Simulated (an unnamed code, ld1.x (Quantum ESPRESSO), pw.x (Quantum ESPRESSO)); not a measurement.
## Equation-of-state test of one TM potential (sulfur)

S (Z = 16), norm-conserving Troullier–Martins (Kleinman–Bylander form), made with ld1.x (Quantum ESPRESSO) 7.5 (PBE, scalar-relativistic). Core [Ne], reference 3s2 3p3.5 (charge +0.5). Waves: 3s (bound): rc 1.25 bohr; 3p (bound): rc 1.15 bohr; 3d channel at 0.3 Ry: rc 1.30 bohr. Local part: all-electron potential smoothed inside 0.90 bohr (lloc = -1). Core correction: none.

Atomic tests: cutoffs needed: 80 Ry and 140 Ry (the cutoffs (Ry, on a coarse ladder) from which the occupation-weighted sum of valence levels, in a spherical-Bessel basis at the reference potential, stays within 10 and 1 mRy of its value at 400 Ry); ghost test: ghost state, extra bound levels that the all-electron valence spectrum of the same l lacks: s at -33.3 eV; a true bound ghost makes a file unfit for plane-wave use (spherical-Bessel basis up to 400 Ry, 20 bohr box); configuration tests: 2 of 7 tests not solved or not reliable.

Crystal test: fcc S in pw.x 7.5, no spin, 14³ k-points, Fermi–Dirac smearing 0.01 Ry, cutoffs 170/680 Ry. The lattice is a test structure that the element need not adopt, and mesh and smearing are coarse.

pw.x input:

```
&control
  calculation='scf', prefix='x', pseudo_dir='./', outdir='./tmp', tstress=.true., disk_io='none'
/
&system
  ibrav=0, nat=1, ntyp=1, ecutwfc=170, ecutrho=680, nbnd=10,
  occupations='smearing', smearing='fd', degauss=0.01
/
&electrons
  conv_thr=1e-09, mixing_beta=0.4, electron_maxstep=70
/
ATOMIC_SPECIES
S 1.0 S.UPF
CELL_PARAMETERS angstrom
  0.00000000 1.99753864 1.99753864
  1.99753864 0.00000000 1.99753864
  1.99753864 1.99753864 0.00000000
ATOMIC_POSITIONS crystal
S 0.0000 0.0000 0.0000
K_POINTS automatic
14 14 14 0 0 0
```

```bash
pw.x < S.scf.in > S.scf.out
```

Question: How does the run end?

Answer: Failed: no self-consistency to 1e-9 Ry within 70 iterations. Note: ghost state, extra bound levels that the all-electron valence spectrum of the same l lacks: s at -33.3 eV. A true bound ghost makes a file unfit for plane-wave use. Atomic configuration tests: 2 of 7 tests not solved or not reliable. The log shows:

```
     using ibrav=0 with symmetry is DISCOURAGED, use correct ibrav instead
     lattice parameter (alat)  =       5.3384  a.u.
     unit-cell volume          =     107.5752 (a.u.)^3
     number of electrons       =         6.00
     number of Kohn-Sham states=           10
     kinetic-energy cutoff     =     170.0000  Ry
     charge density cutoff     =     680.0000  Ry
     scf convergence threshold =      1.0E-09
     Exchange-correlation= PBE
     number of k points=   104  Fermi-Dirac smearing, width (Ry)=  0.0100
     iteration #  1     ecut=   170.00 Ry     beta= 0.40
     total energy              =     -22.17270992 Ry
     estimated scf accuracy    <       6.78364289 Ry
     iteration #  2     ecut=   170.00 Ry     beta= 0.40
     total energy              =     -20.52250013 Ry
     estimated scf accuracy    <       2.26395219 Ry
     iteration #  3     ecut=   170.00 Ry     beta= 0.40
     negative rho (up, down):  4.443E-01 0.000E+00
     total energy              =     -20.15373380 Ry
     estimated scf accuracy    <       7.47527074 Ry
     iteration #  4     ecut=   170.00 Ry     beta= 0.40
     total energy              =     -24.64750604 Ry
     estimated scf accuracy    <      12.84601852 Ry
     [... 62 iterations left out ...]
     iteration # 67     ecut=   170.00 Ry     beta= 0.40
     total energy              =     -21.88925593 Ry
     estimated scf accuracy    <       0.01319146 Ry
     iteration # 68     ecut=   170.00 Ry     beta= 0.40
     total energy              =     -21.88969601 Ry
     estimated scf accuracy    <       0.00020039 Ry
     iteration # 69     ecut=   170.00 Ry     beta= 0.40
     total energy              =     -21.89017301 Ry
     estimated scf accuracy    <       0.09407220 Ry
     iteration # 70     ecut=   170.00 Ry     beta= 0.40
     total energy              =     -21.88927615 Ry
     estimated scf accuracy    <       0.02832383 Ry
     convergence NOT achieved after  70 iterations: stopping
     Message from routine punch:
     Nothing written, as per user request (disk_io='none')
```
